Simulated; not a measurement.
Method: DFT PBE, scalar-relativistic, plane waves, PAW. Several structures of MgCd4S3 from a search were relaxed, and the powder pattern of one of them was computed from 10° to 70° in 2θ (λ = 1.5406 Å).

Cu Kα1 powder pattern (kinematic, no thermal factors).
```csv
2θ (°),relative intensity
12.04,5
18.10,5
24.21,2
26.75,28
27.44,100
29.43,40
30.40,22
32.49,1
36.39,59
36.67,2
40.93,16
43.06,4
45.97,52
47.24,46
47.67,1
48.93,1
50.99,1
51.42,5
53.78,1
55.12,4
55.50,14
56.64,6
57.22,21
61.06,12
61.25,2
63.24,5
63.41,2
64.25,4
65.83,6
68.04,15
69.93,2
```

**Question.** Which structure gives it?
A.

```
Mg Cd S
1.0
    -1.92858    1.92858   11.59716
     1.92858   -1.92858   11.59716
     1.92858    1.92858  -11.59716
Mg Cd S
1 4 3
Direct
  0.00000 0.00000 0.00000
  0.23186 0.23186 0.00000
  0.76814 0.76814 0.00000
  0.38300 0.38300 0.00000
  0.61700 0.61700 0.00000
  0.11592 0.11592 0.00000
  0.88408 0.88408 0.00000
  0.50000 0.50000 0.00000
```

B.

```
Mg Cd S
1.0
     1.87827    1.08442   14.20098
    -1.87827    1.08442   14.20098
     0.00000   -2.16884   14.20098
Mg Cd S
1 4 3
Direct
  0.50000 0.50000 0.50000
  0.09213 0.09213 0.09213
  0.90787 0.90787 0.90787
  0.29422 0.29422 0.29422
  0.70578 0.70578 0.70578
  0.20123 0.20123 0.20123
  0.79877 0.79877 0.79877
  0.00000 0.00000 0.00000
```

C.

```
Mg Cd S
1.0
     3.84498    0.00000    0.00000
    -1.92249    3.32985    0.00000
     0.00000    0.00000   14.69146
Mg Cd S
1 4 3
Direct
  0.00000 0.00000 0.00000
  0.66667 0.33333 0.39191
  0.33333 0.66667 0.60809
  0.66667 0.33333 0.20838
  0.33333 0.66667 0.79162
  0.00000 0.00000 0.50000
  0.33333 0.66667 0.09921
  0.66667 0.33333 0.90079
```

**Answer.** C. Its strongest line, at 2θ = 27.44°, has d = λ/(2 sin θ) = 3.248 Å and is the (1 0 1) reflection of the conventional P-3m1 cell with a = 3.845 Å, c = 14.691 Å. The others have their strongest lines at 32.8° (I4/mmm); 34.7° (R-3m). In energy it is the lowest of those shown.

These are computed cells and needn't be stable.

Time and hardware: 3 of the runs behind this (PBE cell relaxation; inputs of 8 atoms) took 93 s to 8.5 min of wall time each, on one thread of Intel Xeon Platinum 8259CL (Skylake/Cascade Lake). Launch command: `dft run input.yaml --threads 1 --pin off --max-ram 2560MiB --backend cpu --events-out ev --progress --plain --runs-dir out`. The hosts were shared, so the times are rough. The program was a development build.
